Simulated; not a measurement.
Relaxed sheet of InBiH2 (a trial structure of the chair type), cell area A = 20.240 Å²:

```xyz
4
Lattice="4.8344 0.0000 0.0000 -2.4172 4.1867 0.0000 0.0000 0.0000 32.0000" Properties=species:S:1:pos:R:3 pbc="T T F"
In    0.0000    2.7911   16.4352
Bi    2.4172    1.3956   15.5570
H     0.0000    2.7911   18.1817
H     2.4172    1.3956   13.7661
```

Theory: DFT PBE+D3(BJ), scalar-relativistic, plane waves, PAW. Plane waves to 420 eV, a k mesh through Γ of 9×9×1 on the computed 4-atom cell and Gaussian smearing (0.02 eV); no spin polarisation. No periodic images along c.

Under biaxial strain, atoms relaxed, stress positive in compression; ΔE is the free energy at this smearing, of which the stress is the derivative:

```csv
strain (%),σxx (N/m),σyy (N/m),ΔE (meV/cell),thickness (Å)
-2,0.633,0.633,15.55,4.467
+2,-0.536,-0.536,13.96,4.370
```

Q: Which in-plane elastic constants follow from the stresses?

A: With εxx = εyy = ε the tension along x is (C11 + C12)ε. The central difference gives C11 + C12 = (0.633 − (-0.536))/0.04 = 29.2 N/m and C22 + C12 = 29.2 N/m. The layer modulus for a change of area, (C11 + C22 + 2C12)/4, is 14.6 N/m.

Q: Do the energies agree?

A: The second difference [ΔE(−ε) + ΔE(+ε)]/(A·ε²) = (15.55 + 13.96) meV/(20.240 Å² × 0.0004) × 16.02 N/m per eV/Å² = 58.4 N/m should equal C11 + C22 + 2C12 = 58.5 N/m; they differ by 0.1 %, so the two routes agree. The stress in compression and in tension differ in size because of the third-order constants.

Q: The unstrained thickness between the outer atoms is 4.416 Å. How does it respond?

A: d ln t/dε = (4.370 − 4.467)/(4.416 × 0.04) = -0.55: the sheet thins as it is stretched, as its bonds turn towards the plane.

Wall times with 4 atoms in the input, where recorded: PBE+D3(BJ) relaxation (5 runs), 98 s to 1.9 min each; PBE+D3(BJ) cell relaxation, 2.4 min. They ran on one thread (processor not recorded). Each time covers all that its run computed. The program was a development build.
